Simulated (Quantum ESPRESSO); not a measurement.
A run of Quantum ESPRESSO 7.5:

File pw.in:

```
&CONTROL
  calculation = 'scf'
  prefix = 'pwscf'
  outdir = './tmp'
  pseudo_dir = './pseudo'
  tprnfor = .true.
  tstress = .true.
  disk_io = 'low'
/
&SYSTEM
  ibrav = 0
  A = 2.94111166
  nat = 2
  ntyp = 2
  ecutwfc = 45
  ecutrho = 360
  nbnd = 18
  occupations = 'smearing'
  smearing = 'mv'
  degauss = 0.01469973
  nspin = 2
  starting_magnetization(1) = 0.2143
  starting_magnetization(2) = 0
/
&ELECTRONS
  conv_thr = 4d-10
  electron_maxstep = 120
  mixing_beta = 0.3
/
ATOMIC_SPECIES
Cr    51.9961 cr_lda_v1.5.uspp.F.UPF
B     10.8100 b_lda_v1.4.uspp.F.UPF
CELL_PARAMETERS alat
   0.0000000000    0.7071067815    0.7071067815
   0.7071067815    0.0000000000    0.7071067815
   0.7071067815    0.7071067815    0.0000000000
ATOMIC_POSITIONS alat
Cr     0.7071067815    0.7071067815    0.7071067815
B      0.0000000000    0.0000000000    0.0000000000
K_POINTS automatic
9 9 9 0 0 0
```

File relax.in:

```
&CONTROL
  calculation = 'vc-relax'
  prefix = 'pwscf'
  outdir = './tmp'
  pseudo_dir = './pseudo'
  tprnfor = .true.
  tstress = .true.
  disk_io = 'low'
  nstep = 40
  forc_conv_thr = 0.0001
  etot_conv_thr = 1d-06
/
&SYSTEM
  ibrav = 0
  A = 2.94111166
  nat = 2
  ntyp = 2
  ecutwfc = 45
  ecutrho = 360
  nbnd = 18
  occupations = 'smearing'
  smearing = 'mv'
  degauss = 0.01469973
  nspin = 2
  starting_magnetization(1) = 0.2143
  starting_magnetization(2) = 0
/
&ELECTRONS
  conv_thr = 4d-10
  electron_maxstep = 120
  mixing_beta = 0.3
/
&IONS
  ion_dynamics = 'bfgs'
/
&CELL
  cell_dynamics = 'bfgs'
  press = 0
  press_conv_thr = 0.2
/
ATOMIC_SPECIES
Cr    51.9961 cr_lda_v1.5.uspp.F.UPF
B     10.8100 b_lda_v1.4.uspp.F.UPF
CELL_PARAMETERS alat
   0.0000000000    0.7071067815    0.7071067815
   0.7071067815    0.0000000000    0.7071067815
   0.7071067815    0.7071067815    0.0000000000
ATOMIC_POSITIONS alat
Cr     0.7071067815    0.7071067815    0.7071067815
B      0.0000000000    0.0000000000    0.0000000000
K_POINTS automatic
9 9 9 0 0 0
```

File scf2.in:

```
&CONTROL
  calculation = 'scf'
  prefix = 'pwscf'
  outdir = './tmp'
  pseudo_dir = './pseudo'
  tprnfor = .true.
  tstress = .true.
  disk_io = 'low'
/
&SYSTEM
  ibrav = 0
  A = 2.89253586
  nat = 2
  ntyp = 2
  ecutwfc = 45
  ecutrho = 360
  nbnd = 18
  occupations = 'smearing'
  smearing = 'mv'
  degauss = 0.01469973
  nspin = 2
  starting_magnetization(1) = 0.2143
  starting_magnetization(2) = 0
/
&ELECTRONS
  conv_thr = 1d-13
  electron_maxstep = 120
  mixing_beta = 0.3
  startingpot = 'file'
  startingwfc = 'file'
/
ATOMIC_SPECIES
Cr    51.9961 cr_lda_v1.5.uspp.F.UPF
B     10.8100 b_lda_v1.4.uspp.F.UPF
CELL_PARAMETERS alat
   0.0000000000    0.7071067816    0.7071067816
   0.7071067816    0.0000000000    0.7071067816
   0.7071067816    0.7071067816    0.0000000000
ATOMIC_POSITIONS alat
Cr     0.7071067816    0.7071067816    0.7071067816
B      0.0000000000    0.0000000000    0.0000000000
K_POINTS automatic
9 9 9 0 0 0
```

Contents of ph.in:

```
phonons of CrB
&INPUTPH
  prefix = 'pwscf'
  outdir = './tmp'
  tr2_ph = 1d-18
  fildyn = 'dyn'
  niter_ph = 90
  alpha_mix(1) = 0.4
/
0.0000000000 0.0000000000 0.0000000000
```

Contents of dynmat.in:

```
&INPUT
  fildyn = 'dyn'
  asr = 'crystal'
  filout = 'dynmat.disp'
  fileig = 'dynmat.eig'
/
```

Potentials or basis: GBRV 1.5 LDA.

Run with:

```sh
$ OMP_NUM_THREADS=1 pw.x -in pw.in > pw.out
$ OMP_NUM_THREADS=1 pw.x -in relax.in > relax.out
$ OMP_NUM_THREADS=1 pw.x -in scf2.in > scf2.out
$ OMP_NUM_THREADS=1 ph.x -in ph.in > ph.out
$ OMP_NUM_THREADS=1 dynmat.x -in dynmat.in > dynmat.out
```

Hardware: 1 thread of Arm Neoverse V2, on a shared host.

Question: How long does it take, and how much memory?

Answer: Wall time 3.6 min on 1 thread of Arm Neoverse V2 (shared host), peak memory 0.1 GiB. Counts: scf iterations 89, k pools 1, bands 18, ion steps 6, k points 35, g dense 14067.
